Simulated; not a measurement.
## GeAs2: a bulk modulus from differences

The cell was found from a proposed guess, not taken from experiment.

Level of theory: DFT PBE, scalar-relativistic, plane waves, PAW. The final run on the 6-atom cell used 420 eV, a Γ-centred 6×6×6 mesh, 0.02 eV smearing and no spin polarisation.

```
Ge As
1.0
     5.26732    0.00000    0.00000
     0.00000    5.26732    0.00000
     0.00000    0.00000    5.62394
Ge As
2 4
Direct
  0.50000 0.50000 0.00000
  0.00000 0.00000 0.00000
  0.83376 0.33376 0.27321
  0.66624 0.83376 0.72679
  0.16624 0.66624 0.27321
  0.33376 0.16624 0.72679
```

The cell was set to several volumes, with shape and atoms relaxed at each where symmetry leaves them free. Pressure is positive in compression, and energies count from the lowest row.

```
row  V (Å³/atom)  P (GPa)  ΔE (meV/atom)
  1       22.885     2.96           23.1
  2       23.665        ?              ?
  3       24.445     1.04            4.5
  4       25.226     0.44            1.0
  5       26.006     0.00            0.0
  6       26.786    -0.28            0.7
  7       27.566    -0.43            2.3
  8       28.606    -0.52            5.3
```

Question: Find B = −V·ΔP/ΔV from rows 4 and 6 and from rows 1 and 3, and from the two its slope B′ and its value B0 at zero pressure.

Answer: Rows 4 and 6 give −(25.226 + 26.786)/2 × (-0.28 − (0.44))/(26.786 − 25.226) = 12.0 GPa at a mean pressure of 0.08 GPa. Rows 1 and 3 give −(22.885 + 24.445)/2 × (1.04 − (2.96))/(24.445 − 22.885) = 29.1 GPa at a mean pressure of 2.00 GPa. So B′ = (29.1 − 12.0)/(2.00 − (0.08)) = 8.91 and B0 = 12.0 − 8.91 × (0.08) = 11.3 GPa. A third-order Birch–Murnaghan fit to all the energies gives B0 = 11.0 GPa and B′ = 13.3.

Question: Estimate the pressure and energy of row 2.

Answer: From row 5, V0 = 26.006 × (1 + (0.00)/11.3) = 26.006 Å³/atom. Murnaghan's form P = (B0/B′)·[(V0/V)^B′ − 1] gives (11.3/8.91) × [(26.006/23.665)^8.91 − 1] = 1.67 GPa; the computed pressure is 1.87 GPa, so the estimate is off by -0.20 GPa. The work of compression from row 3, with the mean of the two pressures, gives ΔE = 4.5 + (1.67 + 1.04)/2 × (24.445 − 23.665)/160.2 × 1000 = 11.1 meV/atom (1 eV/Å³ = 160.2 GPa); the computed value is 11.5 meV/atom.

No dispersion correction is applied, so the spacing and binding between layers, chains or molecules are poorly described. Kohn–Sham gaps at this level usually fall short of measured ones. A band path finds a smaller gap than this mesh does: 0.86 eV. All volumes keep the k mesh of the relaxed cell. A later test with randomly moved atoms came back to the same energy, though modes that don't fit the test's cell weren't probed.

Wall times with 6 atoms in the input, where recorded: PBE cell relaxation (2 runs), 67 s to 2.9 min each; PBE fixed-volume relaxation (7 runs), 1.9 to 2.4 min each. They ran on one thread of Intel Xeon at 2.7 GHz. Launch command: `dft run input.yaml --threads 1 --pin off --max-ram 2560MiB --backend cpu --events-out ev --progress --plain --runs-dir out`. This isn't a like-for-like benchmark. The hosts were shared with other jobs. The program was a development build.
